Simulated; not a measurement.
# Notes on CuTe

```xyz
4
Lattice="6.7149 0.0000 0.0000 0.0878 -4.9430 0.0000 0.0000 0.0000 14.3416" Properties=species:S:1:pos:R:3 pbc="T T T"
Cu    3.0826   -3.9093    2.0212
Cu    3.6579   -1.4578    2.1071
Te    1.5069   -0.8007    0.4658
Te    5.2531   -3.3793    0.5942
```

The numbers come from plane-wave PAW DFT: r2SCAN, with U_eff = 3.87 eV on Cu d (all-electron-ortho-atomic projectors), collinear spin, 500 eV, 3×4×1 Γ-centred k points, gaussian occupations (width 0.047 eV). Nothing was relaxed.

No atom carries over 0.3 μB, and the net moment is 0.66 μB a cell; the state need not be the lowest.

(1) Metal or insulator?

(2) Describe some of the short contacts.

(3) Where is the largest force?

(4) How is the charge shared?

Origin: a slab in vacuum, so it need not be a known compound. Caveats: the exchange-correlation potential is rough where the density is thin; the k mesh is coarse if the cell is a metal; atoms or cell far from equilibrium; stress is the mean over slab and vacuum.

Results:

(1) It is a metal, with about 3.2 states/eV a cell as the mean within 0.25 eV of the Fermi level, mostly Te p (90 %).

(2) Cu–Cu at 2.52 Å: least valence density 0.26 e/Å³ and ELF 0.20 there. Cu–Te at 2.65 Å: least valence density 0.34 e/Å³ and ELF 0.35 there. Both are smooth PAW fields, read partly inside the augmentation spheres.

(3) The largest is on Te3: 1.70 eV/Å, components (0.76, 0.30, 1.49). It makes 35° with the line to a nearest neighbour, Cu2 at 2.78 Å, pointing towards it.

(4) Bader charges in e: Cu +0.17 to +0.20, Te -0.18. In the mean Cu gives up most and Te takes most.

Timing: the run behind this (4 atoms in its input) took 3.2 min (wall time) on one thread (processor not recorded). The command was `dft run input.yaml --threads 1 --pin off --max-ram 2560MiB --backend cpu --events-out ev --progress --plain --runs-dir out`. The program was a development build.
